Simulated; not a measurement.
## VO₂ under strain — coordination and ¹⁷O quadrupole coupling

Cell: a COD entry, relaxed with PBE at fixed cell and then changed (z stretched by 3 %, ions relaxed).

```cif
data_structure
_symmetry_space_group_name_H-M 'P 1'
_symmetry_Int_Tables_number 1
_cell_length_a 9.3900
_cell_length_b 2.9300
_cell_length_c 5.0367
_cell_angle_alpha 90.000
_cell_angle_beta 90.000
_cell_angle_gamma 90.000
_cell_volume 138.57
loop_
_atom_site_label
_atom_site_type_symbol
_atom_site_fract_x
_atom_site_fract_y
_atom_site_fract_z
_atom_site_occupancy
V1 V 0.14179 0.25000 0.07141 1
V2 V 0.85821 0.75000 0.92859 1
V3 V 0.35821 0.75000 0.57141 1
V4 V 0.64179 0.25000 0.42859 1
O5 O 0.76944 0.25000 0.14897 1
O6 O 0.23056 0.75000 0.85103 1
O7 O 0.73056 0.75000 0.64897 1
O8 O 0.26944 0.25000 0.35103 1
O9 O 0.96611 0.25000 0.80841 1
O10 O 0.03389 0.75000 0.19159 1
O11 O 0.53389 0.75000 0.30841 1
O12 O 0.46611 0.25000 0.69159 1
```

Sites (sets of like atoms) are named by element and the number of their first atom in this list.

Method: Kohn–Sham DFT, PBE, plane waves and PAW, scalar-relativistic, collinear spin, 420 eV cutoff, Γ-centred 4×12×8 k-points, Fermi–Dirac smearing 0.05 eV. Start moments as typed (μB): 1 on each V, none on the rest.

Q(¹⁷O) = -25.58 mb.

(1) Rank these O sites by |C_Q|, smallest first.
A. O9: 3 V at 1.88–2.12 Å
B. O5: 3 V at 1.85–2.02 Å

## Answers

(1) A (0.924 MHz, η = 0.66), B (1.40 MHz, η = 0.26).

At O5 V_zz stands upright on the plane through its three neighbours (within 8°).

The run finds no gap above 0.1 eV (a metal, or nearly one), so the gradients can move by 10 % or more with the k-mesh. Semilocal functionals can leave a metal where correlation in the d or f shell opens a gap in the real compound, and that would change the values at and beside V. All moments are parallel here, as the start or the cell imposes; many such compounds order antiparallel, where fields and spin densities carried over to other atoms largely cancel. The magnetic order is the one that the run reached from its start moments, not necessarily the measured one.

Cost: the run behind this (12 atoms in its input) took 2.3 min (wall time) on 4 threads of Arm Neoverse V1, with a peak memory of 1.8 GiB. The command was `dft run input.yaml --threads 4 --pin off --max-ram 8192MiB --backend cpu --events-out ev --progress --plain --runs-dir out`. The host was shared, so the time is rough. The program was a development build.
